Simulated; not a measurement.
Ordered cells of (B,Ga)Sb on the zincblende lattice

Small ordered supercells, each relaxed with r2SCAN in a plane-wave code; x is the share of Ga. They stand for particular orderings, not for the random alloy. Simulated, non-magnetic, generated structures, which need not be known phases.

- GaB3Sb4 (Amm2, 8 atoms): it is orthorhombic, Amm2 (No. 38); a = 3.858 Å, b = 7.771 Å, c = 11.018 Å in the conventional setting, 20.65 Å³ an atom. B is surrounded by 4 Sb at 2.32–2.38 Å; B is surrounded by 4 Sb at 2.27–2.40 Å; Ga is surrounded by 4 Sb at 2.49–2.51 Å; Sb is surrounded by 4 B at 2.38–2.40 Å; Sb is surrounded by 3 B at 2.32 Å and 1 Ga at 2.51 Å; Sb is surrounded by 2 B at 2.27 Å and 2 Ga at 2.49 Å.
- GaB3Sb4 (P-4m2, 8 atoms): it is tetragonal, P-4m2 (No. 115); a = 3.848 Å, c = 11.064 Å in the conventional setting, 20.48 Å³ an atom. Around B lie 4 Sb at 2.31 Å; around Sb lie 4 B at 2.31 Å; around Sb lie 2 B at 2.31 Å and 2 Ga at 2.56 Å; around Ga lie 4 Sb at 2.56 Å.
- GaB2Sb3 (Imm2, 6 atoms): space group Imm2 (No. 44), orthorhombic; conventional cell a = 3.890 Å, b = 11.739 Å, c = 5.582 Å, 21.24 Å³ an atom. B is surrounded by 4 Sb at 2.29–2.33 Å; Sb is surrounded by 3 B at 2.29–2.33 Å and 1 Ga at 2.62 Å; Ga is surrounded by 4 Sb at 2.57–2.62 Å; Sb is surrounded by 2 B at 2.30 Å and 2 Ga at 2.57 Å.
- GaBSb2 (Cm, 8 atoms): the symmetry is Cm (No. 8, monoclinic); a = 13.245 Å, b = 3.997 Å, c = 7.044 Å, β = 99.5° in the conventional setting, 22.99 Å³ an atom. B is surrounded by 4 Sb at 2.30–2.37 Å; Ga is surrounded by 4 Sb at 2.59–2.63 Å; B is surrounded by 4 Sb at 2.29–2.37 Å; Ga is surrounded by 4 Sb at 2.58–2.64 Å; Sb is surrounded by 2 B at 2.37 Å and 2 Ga at 2.62–2.63 Å; Sb is surrounded by 2 B at 2.31 Å and 2 Ga at 2.59 Å; Sb is surrounded by 3 B at 2.30–2.37 Å and 1 Ga at 2.64 Å; Sb is surrounded by 1 B at 2.29 Å and 3 Ga at 2.58–2.61 Å.
- GaBSb2 (I-42d, 8 atoms): it is tetragonal, I-42d (No. 122); conventional cell a = 5.728 Å, c = 11.163 Å, 22.89 Å³ an atom. Around B lie 4 Sb at 2.31 Å; around Sb lie 2 B at 2.31 Å and 2 Ga at 2.63 Å; around Ga lie 4 Sb at 2.63 Å.
- Ga3BSb4 (Cm, 8 atoms): space group Cm (No. 8), monoclinic; a = 13.863 Å, b = 4.173 Å, c = 7.265 Å, β = 99.7° in the conventional setting, 25.89 Å³ an atom. Around B lie 4 Sb at 2.29–2.45 Å; around Ga lie 4 Sb at 2.64–2.72 Å; around Ga lie 4 Sb at 2.59–2.65 Å; around Ga lie 4 Sb at 2.59–2.64 Å; around Sb lie 2 B at 2.45 Å and 2 Ga at 2.64–2.72 Å; around Sb lie 1 B at 2.33 Å and 3 Ga at 2.65–2.66 Å; around Sb lie 1 B at 2.29 Å and 3 Ga at 2.60–2.61 Å; around Sb lie 4 Ga at 2.59–2.64 Å.

d is direct, i indirect.

| cell | x | volume (Å³/atom) | gap, PBE (eV) | gap, r2SCAN (eV) | gap, HSE06 (eV) |
| --- | --- | --- | --- | --- | --- |
| GaB3Sb4 (Amm2, 8 atoms) | 0.250 | 20.65 | none (overlap 0.07) | 0.05 i (Γ → T) | 0.42 i (Γ → T) |
| GaB3Sb4 (P-4m2, 8 atoms) | 0.250 | 20.48 | none (overlap 0.04) | 0.10 i (Γ → M) | 0.46 i (Γ → M) |
| GaB2Sb3 (Imm2, 6 atoms) | 0.333 | 21.24 | – | 0.27 i (Γ → (1/6, -1/6, -0.406)) | 0.62 i (Γ → (1/6, -1/6, -0.406)) |
| GaBSb2 (Cm, 8 atoms) | 0.500 | 22.99 | 0.14 d (Γ) | 0.31 i (Γ → Y₂) | 0.67 i (Γ → L₂) |
| GaBSb2 (I-42d, 8 atoms) | 0.500 | 22.89 | 0.39 i (Γ → Γ–M (0.33)) | 0.56 i (Γ → Γ–M (0.34)) | 0.88 i (Γ → Γ–M (0.34)) |
| Ga3BSb4 (Cm, 8 atoms) | 0.750 | 25.89 | 0 | 0.05 d (Γ) | 0.43 d (Γ) |

(1) Which of the orderings at x = 0.250 has the lowest r2SCAN energy?

(2) Which of the orderings at x = 0.500 has the lowest r2SCAN energy?

Answers

(1) GaB3Sb4 (P-4m2, 8 atoms); above it GaB3Sb4 (Amm2, 8 atoms) by 40 meV an atom.

(2) GaBSb2 (I-42d, 8 atoms); above it GaBSb2 (Cm, 8 atoms) by 34 meV an atom.

No spin-orbit coupling is included; it can move band edges with weight on the heavy atoms by tenths of an eV.

Where an edge lies off the special points, it is a point of the mesh or the k point where a search put PBE's edge or least direct gap, reused for the other functionals, whose own edges may lie a little apart.

Gaps or overlaps of about a tenth of an eV are at the limit of these meshes: between the points read a gap can be smaller or closed.

The meshes of the hybrids are coarse, so their gaps aren't converged to the digits shown.

Wall times with 6 to 8 atoms in the input: PBE band structure (6 runs), 15 to 48 s each; r2SCAN single point (6 runs), 10 to 72 s each; PBE relaxation (4 runs), 24 s to 2.6 min each; r2SCAN relaxation (6 runs), 39 s to 4.6 min each; HSE06 single point (6 runs), 94 s to 12 min each. They ran on 4 threads of Arm Neoverse V2 or Intel Xeon at 2.5 GHz (Skylake/Cascade Lake). Launch command: `dft run input.yaml --threads 4 --pin off --max-ram 6451MiB --backend cpu --events-out ev --progress --plain --runs-dir out`. This isn't a like-for-like benchmark. The hosts were shared, and the program was a development build.
